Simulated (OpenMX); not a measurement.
Runs of OpenMX 3.8.5 on AlCu. The structure is cubic, space group F-43m (No. 216). The conventional cell has a = 4.390 Å, b = 4.390 Å, c = 4.390 Å, α = 90.00°, β = 90.00°, γ = 90.00°. Around Al (site symmetry -43m) lie 4 Cu at 1.90 Å. Cu (site symmetry -43m) has 4 Al at 1.90 Å as nearest neighbours. The cell was built by a generator and needn't be a form met in nature.

| cell | gap on the mesh (eV) | pressure (GPa) |
| --- | --- | --- |
| F-43m, 10.57 Å³/atom | none | 156.1 |
| F-43m, 12.41 Å³/atom | none | (b) |
| F-43m, 11.95 Å³/atom | none | 100.2 |
| F-43m, 10.11 Å³/atom | none | (a) |
| F-43m, 11.03 Å³/atom | none | 134.5 |

Alike in all rows: task single point; level PBE; potentials or basis OpenMX 2013 PBE set, Al7.0-s2p2d1, Cu6.0H-s3p2d2, grid cutoff 500 Ry; no spin polarisation; k mesh 7 × 7 × 7; smearing fermi-dirac 0.05 eV.

**Question.** Estimate the missing entries.

**Answer.** (a) 181.6; (b) 86.6.

Caveats: the cell as given lies far from equilibrium; the basis of atomic orbitals isn't converged, which shifts pressures, moduli and gaps.

A gap of «none» marks a metal or a gap under the smearing width.

Timing: 5 timed runs behind this (PBE single point; inputs of 2 atoms) took 1.8 to 2.2 min of wall time each (median 2.1 min), on one thread of Intel Xeon 6975P-C (Granite Rapids). Launch command: `openmx AlCu.dat -nt 1 > AlCu.std`. The hosts were shared with other jobs, which can slow a run.
